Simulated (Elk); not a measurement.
## Structural energies of virtual metals along a row

Elk 11.2.3 (with local patches), all-electron APW+lo under PBE, scalar-relativistic bands without spin–orbit coupling, R·Kmax = 7.5, k spacing 0.17 Å⁻¹, smearing 0.05 to 0.08 eV. Each row is a metal of one kind of atom with the nuclear charge Z (fractional values are virtual atoms), in bcc, fcc and hcp (c/a = 1.62) at the volume given, which was set and not relaxed, so trends mix Z with V. N(EF) comes from the interpolated density of states. Spin is left out. Energies are extrapolated to zero smearing and carry up to 10 meV/atom of mesh noise.

| Z | V (Å³/atom) | fcc − bcc (meV/atom) | hcp − bcc (meV/atom) | N(EF) bcc (states/eV) | sphere radius (bohr) |
| --- | --- | --- | --- | --- | --- |
| 71.67 | 25.98 | ? | ? | 2.42 | 2.60 |
| 73.58 | 16.04 | 563 | 650 | 0.49 | 2.47 |
| 74.47 | 14.65 | 153 | ? | 0.75 | 2.40 |
| 80.00 | 29.55 | 16 | 1 | 0.15 | 2.60 |
| 82.00 | 31.91 | -45 | -23 | 0.63 | 2.60 |

Give the missing entry: row "71.67", column "fcc − bcc (meV/atom)".

-155.

Give the missing entry: row "71.67", column "hcp − bcc (meV/atom)".

-236.

Fill in "hcp − bcc (meV/atom)" for the row "74.47".

219.

Timing: 15 timed runs behind this needed 15 to 59 s of wall time each (median 25 s), on one thread of various AMD EPYC and Arm Neoverse processors. Launch command: `OMP_NUM_THREADS=1 elk`. The hosts were shared with other jobs, which can slow a run.
